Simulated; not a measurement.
All numbers below come from DFT PBE, scalar-relativistic, plane waves, PAW. All cells share a 420 eV cutoff and Γ-centred k meshes spaced about 0.3 Å⁻¹ or finer (0.25 for metals, 2π included). These runs have no spin polarisation.

This relaxed Lu₂NiO₄ cell comes from a structure search over trial cells.

```xyz
7
Lattice="5.2646 0.0000 0.0000 0.0000 5.2646 0.0000 0.0000 0.0000 3.0275" Properties=species:S:1:pos:R:3 pbc="T T T"
Lu    0.0000    2.6323    1.5138
Lu    2.6323    0.0000    1.5138
Ni    0.0000    0.0000    0.0000
O     1.2999    1.2999    0.0000
O     1.2999    3.9647    0.0000
O     3.9647    3.9647    0.0000
O     3.9647    1.2999    0.0000
```

Wave vectors count in units of this cell's reciprocal vectors.

Problem. Is this structure dynamically stable, and if not, what does it turn into?

Solution. No. The phonons on a 1×1×2 q mesh of the computed 7-atom cell go imaginary, to 195i cm⁻¹ at q = (0.00, 0.00, -0.50). With atoms moved at random and symmetry off, it falls by 130 meV/atom into C2/c (No. 15). Conventional cell: a = 8.182 Å, b = 7.565 Å, c = 6.262 Å, β = 107.2°. Lu is surrounded by 6 O at 2.20–2.28 Å and 2 Ni at 2.89–3.01 Å; Ni has 4 O at 1.91–1.92 Å and 4 Lu at 2.89–3.01 Å; O on its first site has 1 Ni at 1.92 Å and 3 Lu at 2.24–2.28 Å; O on its second site is surrounded by 1 Ni at 1.91 Å and 3 Lu at 2.20–2.26 Å.

```xyz
14
Lattice="4.0910 -3.7826 0.0000 4.0910 3.7826 0.0000 -1.8547 0.0000 5.9806" Properties=species:S:1:pos:R:3 pbc="T T T"
Lu    4.3883   -1.3985    4.3626
Lu    1.9390    1.3985    1.6180
Lu    1.0116   -1.3985    4.6083
Lu    5.3156    1.3985    1.3723
Ni    0.0000    0.0000    0.0000
Ni   -0.9274    0.0000    2.9903
O     3.7176    1.9481    2.9049
O     3.5370    1.9481    0.0854
O     1.7971   -0.4947    0.4081
O     0.8698    0.4947    3.3984
O     2.6096   -1.9481    3.0757
O     2.7903   -1.9481    5.8952
O     5.4575   -0.4947    2.5822
O     4.5301    0.4947    5.5725
```

No Hubbard U is applied to the 3d shell of Ni.

Wall times, where recorded: PBE cell relaxation (2 runs, 7 to 14 atoms), 91 to 98 s each on 1 to 4 threads; PBE phonon run, 11 min on 3 threads. They ran on Arm Neoverse V2. Launch command of the longest: `dft run input.yaml --threads 3 --pin off --max-ram 7680MiB --backend cpu --events-out ev --progress --plain --runs-dir out`. Each time covers all that its run computed. The hosts were shared, so the times are rough. The program was a development build.
